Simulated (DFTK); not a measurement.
# TiS (P-6m2) in DFTK: reference runs

Reference runs on TiS: the cell as given.

Program: DFTK 0.8.2. These are calculated values, not measurements. Logs are shortened: lines on timing, memory, paths and dates and some standing lists are left out, and cuts for length are marked.

## (1) The structure

Symmetry: P-6m2, No. 187, hexagonal system. The conventional cell has a = 3.609 Å, b = 3.609 Å, c = 3.522 Å, α = 90.00°, β = 90.00°, γ = 120.00°. Around Ti (site symmetry -6m2) lie 6 S at 2.73 Å. Around S (site symmetry -6m2) lie 6 Ti at 2.73 Å.

The cell comes from a database or a generator and needn't be the stable form of this composition.

## (2) Single point, PBE

run.jl

```julia
using DFTK
using PseudoPotentialData
using Unitful, UnitfulAtomic
using LinearAlgebra, Printf
include("save.jl")
disable_threading()

# lattice vectors are the columns
lattice = austrip(1u"Å") * [    3.60865777    -1.80432888            0.0;
                      0.0      3.1251893            0.0;
                      0.0            0.0     3.52187119]
symbols   = [:Ti, :S]
positions = [[0.0, 0.0, 0.0],
             [0.6666666667, 0.3333333333, 0.5]]
pseudopotentials = PseudoFamily("dojo.nc.sr.pbe.v0_4_1.standard.upf")
elements = Dict(s => ElementPsp(s, pseudopotentials) for s in unique(symbols))
atoms    = [elements[s] for s in symbols]

build_model(lattice, positions; symmetries=true) =
    model_DFT(lattice, atoms, positions;
              functionals=PBE(),
              temperature=austrip(0.05u"eV"),
              smearing=Smearing.FermiDirac(),
              symmetries)
Ecut  = 42.0  # hartree
kgrid = [9, 9, 8]
tol   = 1e-6
to_GPa = ustrip(uconvert(u"GPa", 1u"hartree/bohr^3"))

model = build_model(lattice, positions)
basis = PlaneWaveBasis(model; Ecut, kgrid)
display(basis)
scfres = self_consistent_field(basis;
                               tol,
                               nbandsalg=AdaptiveBands(model; n_bands_converge=14))
display(scfres.energies)
@printf "Fermi level: %.6f eV\n" ustrip(auconvert(u"eV", something(scfres.εF, NaN)))
forces = compute_forces_cart(scfres)
println("Forces (eV/Å)")
for (s, f) in zip(symbols, forces)
    @printf "%-3s %12.6f %12.6f %12.6f\n" s ustrip.(auconvert.(u"eV/Å", f))...
end
stress = compute_stresses_cart(scfres)
println("Stress (GPa)")
display(round.(stress * to_GPa; digits=4))
println("Levels at the first k-point (eV): ", round.(ustrip.(auconvert.(u"eV", scfres.eigenvalues[1][1:scfres.n_bands_converge])); digits=4))
save_scf!(scfres; forces, stress)
```

Potentials or basis: dojo.nc.sr.pbe.v0_4_1.standard.upf (PBE).

Run with:

```
> julia --threads=1 run.jl  # save.jl only writes the numbers to a file and isn't shown; printed stress counts tension as positive; times include loading and compiling
```

What it wrote:

```text
PlaneWaveBasis discretization:

    Ecut                 : 42.0 Ha
    fft_size             : (45, 45, 45), 91125 total points
    kgrid                : MonkhorstPack([9, 9, 8])
    num.   red. kpoints  : 648
    num. irred. kpoints  : 95

    Discretized Model(gga_x_pbe+gga_c_pbe, 3D):
        lattice (in Bohr)    : [6.81937   , -3.40969  , 0         ]
                               [0         , 5.90575   , 0         ]
                               [0         , 0         , 6.65537   ]
        unit cell volume     : 268.04 Bohr³

        atoms                : STi
        pseudopot. family    : PseudoFamily("dojo.nc.sr.pbe.v0_4_1.standard.upf")

        num. electrons       : 18
        spin polarization    : none
        temperature          : 0.0018375 Ha
        smearing             : DFTK.Smearing.FermiDirac()

        terms                : Kinetic()
                               AtomicLocal()
                               AtomicNonlocal()
                               Ewald(nothing)
                               PspCorrection()
                               Hartree()
                               Xc(gga_x_pbe, gga_c_pbe)
                               Entropy()
n     Energy            log10(ΔE)   log10(Δρ)   Diag   Δtime
---   ---------------   ---------   ---------   ----   ------
  1   -70.42365568021                   -0.82    4.8    22.8s
  2   -70.45710269604       -1.48       -1.05    2.0    12.9s
  3   -70.46842718202       -1.95       -1.39    3.8    16.3s
  4   -70.46963004283       -2.92       -1.75    2.0    13.0s
  5   -70.46979315353       -3.79       -2.11    1.5    11.7s
  6   -70.46982418833       -4.51       -2.60    2.5    13.9s
  7   -70.46982586706       -5.78       -3.05    2.3    12.1s
  8   -70.46982607024       -6.69       -3.53    2.1    13.1s
  9   -70.46982612628       -7.25       -4.39    2.4    16.6s
 10   -70.46982612828       -8.70       -4.60    3.2    17.0s
 11   -70.46982612862       -9.47       -4.98    1.0    9.92s
 12   -70.46982612872      -10.00       -5.51    2.1    14.1s
 13   -70.46982612873      -10.99       -5.90    2.6    15.5s
 14   -70.46982612874      -11.38       -7.26    2.5    16.1s
Energy breakdown (in Ha):
    Kinetic             27.2093585
    AtomicLocal         -57.6218353
    AtomicNonlocal      1.9708939
    Ewald               -47.8383408
    PspCorrection       1.5915584
    Hartree             16.0461627
    Xc                  -11.8274353
    Entropy             -0.0001882

    total               -70.469826128736
Fermi level: 7.069672 eV
Forces (eV/Å)
Ti      0.000001    -0.000000     0.000000
S      -0.000000    -0.000000     0.000000
Stress (GPa)
3×3 StaticArraysCore.SMatrix{3, 3, Float64, 9} with indices SOneTo(3)×SOneTo(3):
 20.0586  -0.0     -0.0
  0.0     20.0586  -0.0
  0.0      0.0     24.281
Levels at the first k-point (eV): [-50.7967, -27.0863, -26.9512, -26.9512, -7.215, 4.2701, 4.2701, 4.4175, 5.6593, 7.8645, 7.8645, 8.6204, 8.6204, 8.7102]
```

It took 6.3 min on 1 thread of Intel Xeon Platinum 8488C (Sapphire Rapids), shared host; peak memory 2.4 GiB.

What came out:

- Free energy: -1917.5817 eV
- Pressure: -21.5 GPa
- Band gap on the k mesh: none (metal or under the smearing width)

Levels at points of the mesh, in eV from the Fermi level:
```csv
k point,band 6,band 7,band 8,band 9,band 10,band 11,band 12,band 13
"(0.00, 0.00, 0.00)",-2.80,-2.80,-2.65,-1.41,0.79,0.79,1.55,1.55
"(0.00, 0.00, -0.50)",-6.53,-2.40,-2.40,-0.03,-0.03,0.97,1.22,1.22
```

Caveat: so large a pressure means that the cell lies far from this level's equilibrium, or that cutoff or potentials fall short.
